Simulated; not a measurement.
Si3Cl2 (P-42_1m) at 2 levels of theory

One geometry, relaxed with PBE; plane waves with PAW potentials, scalar-relativistic. No spin polarisation. Gaps are the least over mesh and band path; pressure is positive in compression.

```cif
data_structure
_symmetry_space_group_name_H-M 'P-42_1m'
_symmetry_Int_Tables_number 113
_cell_length_a 5.9527
_cell_length_b 5.9527
_cell_length_c 5.5726
_cell_angle_alpha 90.000
_cell_angle_beta 90.000
_cell_angle_gamma 90.000
_cell_volume 197.46
loop_
_atom_site_label
_atom_site_type_symbol
_atom_site_symmetry_multiplicity
_atom_site_Wyckoff_symbol
_atom_site_fract_x
_atom_site_fract_y
_atom_site_fract_z
_atom_site_occupancy
Si1 Si 2 a 0.50000 0.50000 0.00000 1
Si2 Si 4 e 0.14666 0.64666 0.81574 1
Cl1 Cl 4 e 0.18791 0.68791 0.43908 1
```

```
level  cutoff (eV)  k mesh  gap (eV)  pressure (GPa)
  PBE          420   6×6×6      0.36             0.0
```

Question: What comes out on the same cell with r2SCAN?

Answer:
```tsv
level	cutoff (eV)	k mesh	gap (eV)	pressure (GPa)
r2SCAN	500	6×6×6	0.58	-1.2
```

The structure comes from a generated guess; another structure or a mixture of phases may lie lower.

Wall time of the runs with 10 atoms in the input, where recorded: PBE cell relaxation (2 runs), 35 to 45 s each; PBE single point, 2.9 min; r2SCAN single point, 3.6 min. They ran on one thread of AMD EPYC 9R45 (Zen 5). The times give a sense of scale, and aren't a controlled comparison. The hosts were shared, so the times are rough. The program was a development build.
